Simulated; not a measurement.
# Structure optimisation: hafnium, A15

Theory: DFT, PBEsol, plane waves (420 eV) with PAW, scalar-relativistic. (PAW data from PBE, frozen cores regenerated.)

k-point mesh 5×5×5, Fermi-Dirac smearing 0.1 eV, no spin polarisation. Cell and atoms relax.

Starting structure:

```
Hf
1.0
     5.63618    0.00000    0.00000
     0.00000    5.63618    0.00000
     0.00000    0.00000    5.63618
Hf
8
Direct
  0.00000 0.00000 0.00000
  0.50000 0.50000 0.50000
  0.25000 0.00000 0.50000
  0.75000 0.00000 0.50000
  0.50000 0.25000 0.00000
  0.50000 0.75000 0.00000
  0.00000 0.50000 0.25000
  0.00000 0.50000 0.75000
```

Problem. What cell does the relaxation end in?

Solution. Pm-3n with a = 5.564 Å; 21.53 Å³ per atom against 22.38 at the start (-3.8 %).

Problem. How much energy does the relaxation gain?

Solution. 10.0 meV per atom.

Path of the relaxation (the plane waves are chosen anew near the end, which can shift the energy a little):

| step | E − E(final) (meV/atom) | V (Å³/atom) | P (GPa) | max force (eV/Å) |
| --- | --- | --- | --- | --- |
| 0 | 10.03 | 22.380 | -3.68 | 0.000 |
| 1 | -0.15 | 21.589 | -0.28 | 0.000 |
| 2 | -0.21 | 21.531 | 0.00 | 0.000 |
| 3 | 0.00 | 21.531 | 0.00 | 0.000 |

Cost: the PBEsol relaxation behind this (8 atoms in its input) took 17 s (wall time) on 4 threads of Arm Neoverse V2, with a peak memory of 0.78 GiB. Command: `dft run input.yaml --threads 4 --pin off --max-ram 8192MiB --backend cpu --events-out ev --progress --plain --runs-dir out`. The host was shared, and the program was a development build.
